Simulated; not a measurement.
**What DFT gives for Te$_{3}$Rh**

```
CELL_PARAMETERS angstrom
3.18000 5.50487 0.00000
3.18000 -5.50487 0.00000
2.11972 0.00000 -6.08699
ATOMIC_POSITIONS crystal
Te 0.22600 0.22600 0.78100
Te 0.77400 0.77400 0.21900
Te 0.42500 0.07500 0.21900
Te 0.92500 0.57500 0.78100
Te 0.57500 0.92500 0.78100
Te 0.07500 0.42500 0.21900
Rh 0.16700 0.83300 0.00000
Rh 0.83300 0.16700 0.00000
```

The numbers come from plane-wave PAW DFT: PBE, no spin polarisation, 420 eV, 6×6×5 Γ-centred k points, fermi-dirac occupations (width 0.019 eV). Nothing was relaxed.

**Formation energy.** 0.20 eV an atom against the elements' usual phases (free molecules for gases, crystals otherwise, with no correction for O₂ or N₂), so at this geometry it isn't bound against them. Relaxing would lower it.
**Charges.** Bader charges in e: Te +0.17, Rh -0.52. In the mean Te gives up most and Rh takes most.
**Stress.** The pressure is 17.1 GPa (compression positive), so with the atoms held at these fractions the cell would first expand; the forces are large, so a full relaxation may end otherwise. The principal stresses 14.6, 17.7, 18.9 GPa differ, so its shape would change too.
**Electronic structure.** It is a metal, with about 7.1 states/eV a cell as the mean within 0.25 eV of the Fermi level, mostly Te p (81 %) and Rh d (15 %).

Origin: a known structure type with other elements, at an estimated volume, so it need not be a known compound. Caveats: atoms or cell far from equilibrium.

The run behind this (8 atoms in its input) took 2.7 min (wall time) on one thread (processor not recorded). The program was a development build.
